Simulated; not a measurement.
These are results of DFT PBE, scalar-relativistic, plane waves, PAW, not measurements. All cells share a 420 eV cutoff and Γ-centred k meshes spaced at most about 0.3 Å⁻¹ (about 0.25 or finer for metals, 2π included). Spin is collinear in cells that carry moments; the others ran without spin or lost their moments.

All energies are static (0 K, no zero-point motion).

Compare these two cells of Cu3RhN4, each relaxed at this level.

A. (no moments)

Space group P-4m2 (No. 115). a = 4.902 Å, b = 4.902 Å, c = 7.546 Å, α = 90.00°, β = 90.00°, γ = 90.00°
```csv
atom,site,symmetry,x,y,z
Cu,2g,2mm.,0.0000,0.5000,0.5074
Cu,1c,-4m2,0.5000,0.5000,0.5000
Rh,1a,-4m2,0.0000,0.0000,0.0000
N,4j,.m.,0.3846,0.0000,0.9491
```

B. (parallel moments up to 0.5 μB)

Space group P6/mmm (No. 191). a = 5.185 Å, b = 5.185 Å, c = 4.785 Å, α = 90.00°, β = 90.00°, γ = 120.00°
```tsv
atom	site	symmetry	x	y	z
Cu	2c	-6m2	0.3333	0.6667	0.0000
Cu	1b	6/mmm	0.0000	0.0000	0.5000
Rh	1a	6/mmm	0.0000	0.0000	0.0000
N	4h	3m.	0.3333	0.6667	0.3813
```

Question: Which is lower in energy, and by how much?

Answer: A is lower, by 100 meV/atom. A has space group P-4m2 (No. 115), 22.7 Å³/atom and no gap on its mesh; B has space group P6/mmm (No. 191), 13.9 Å³/atom and no gap. Counting N atoms around Cu and Rh (those within 1.25 times the shortest such distance or 1.15 times the sum of covalent radii; a plus sign parts nearer from farther groups; the shortest distance is added where it is long for a bond; a slash parts the counts of unlike sites), A has Cu 2+2 from 3.5 Å/8+8 from 4.2 Å, Rh 4 and B has Cu 2/12 from 3.0 Å, Rh 12+12 from 3.5 Å. A and B both hold N–N pairs as short as in free N₂ molecules. Their magnetic states differ too. Even the lower one lies +0.77 eV/atom against the reference forms of the elements (uncorrected), so neither is stable at this level. In A, Cu on a site of symmetry 2mm has 2 Cu at 2.45 Å; around Rh lie 4 N at 1.92 Å; N is surrounded by 1 N at 1.13 Å and 1 Rh at 1.92 Å; 1 more site not described. In B, Cu on a site of symmetry -6m2 has 2 N at 1.82 Å, 2 N at 2.96 Å, 3 Cu at 2.99 Å and 3 Rh at 2.99 Å; around Rh lie 2 Cu at 2.39 Å and 6 Cu at 2.99 Å; N has 1 N at 1.14 Å and 1 Cu at 1.82 Å; 1 more site not described. Both come from invented guesses. The lowest form computed isn't among them: it has space group Immm (No. 71), 13.4 Å³/atom and lies 13 meV/atom below the best shown.

No dispersion correction is applied, so the spacing and binding between layers, chains or molecules are poorly described (P-4m2), and this can change margins and order among such cells. Another magnetic order may lie lower. Cells relaxed within their symmetry can be saddle points. Some candidate types were left out of the draw beforehand, so a known form may be missing.
